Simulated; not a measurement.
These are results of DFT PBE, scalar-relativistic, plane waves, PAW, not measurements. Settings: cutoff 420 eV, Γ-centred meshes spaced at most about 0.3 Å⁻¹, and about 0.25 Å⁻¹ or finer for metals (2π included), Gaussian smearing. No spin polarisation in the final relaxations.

Temperature and zero-point effects are left out. All come from trial cells, and lower structures may exist.

Question: Order these relaxed structures of SrAgI3 by energy, lowest first, with the energy over the lowest of them.
A.

```
CELL_PARAMETERS angstrom
6.98514 0.00000 0.00000
-3.49257 6.04931 0.00000
0.00000 0.00000 6.37884
ATOMIC_POSITIONS crystal
Sr 0.00000 0.00000 0.50000
Ag 0.00000 0.00000 0.00000
I 0.50000 0.00000 0.50000
I 0.00000 0.50000 0.50000
I 0.50000 0.50000 0.50000
```

B.

```
CELL_PARAMETERS angstrom
4.47584 -4.33770 0.00000
4.47584 4.33770 0.00000
-4.01012 0.00000 7.61593
ATOMIC_POSITIONS crystal
Sr 0.86895 0.86895 0.24761
Ag 0.64637 0.64637 0.56237
I 0.43487 0.94824 0.38787
I 0.59714 0.59714 0.85127
I 0.94824 0.43487 0.38787
```

C.

```
CELL_PARAMETERS angstrom
5.80891 0.00000 0.00000
0.00000 5.80891 0.00000
0.00000 0.00000 5.80891
ATOMIC_POSITIONS crystal
Sr 0.00000 0.00000 0.00000
Ag 0.50000 0.50000 0.50000
I 0.50000 0.50000 0.00000
I 0.00000 0.50000 0.50000
I 0.50000 0.00000 0.50000
```

D.

```
CELL_PARAMETERS angstrom
5.52590 0.00000 0.00000
0.00000 5.52590 0.00000
0.00000 0.00000 6.70374
ATOMIC_POSITIONS crystal
Sr 0.00000 0.00000 0.50000
Ag 0.00000 0.00000 0.00000
I 0.50000 0.50000 0.50000
I 0.50000 0.00000 0.00000
I 0.00000 0.50000 0.00000
```

Answer: B (0 meV/atom), C (251 meV/atom), D (400 meV/atom), A (790 meV/atom). Forms: B Cm; C cubic perovskite type, Pm-3m; D P4/mmm; A P6/mmm. Counting I atoms around Ag and Sr (those within 1.25 times the shortest such distance or 1.15 times the sum of covalent radii, 1.27 where that leaves under three; a plus sign parts nearer from farther groups; the shortest distance is added where it exceeds 1.18 times the sum of covalent radii): B has Sr 5, Ag 3; C has Sr 12 from 4.1 Å, Ag 6; D has Sr 4+8, Ag 4; A has Sr 6, Ag 12 from 4.7 Å.

Spin–orbit coupling, which can matter for I, is left out. A magnetic state wasn't ruled out in cells without spin, among them P6/mmm. Cells relaxed within their symmetry can be saddle points. Some candidate types were left out of the draw beforehand, so a known form may be missing.

Run times: 4 of the runs behind this (PBE cell relaxation; inputs of 5 atoms) took 54 s to 2.1 min of wall time each, on one thread of Intel Xeon Platinum 8259CL (Skylake/Cascade Lake). Launch command: `dft run input.yaml --threads 1 --pin off --max-ram 2560MiB --backend cpu --events-out ev --progress --plain --runs-dir out`. The hosts were shared with other jobs. The program was a development build.
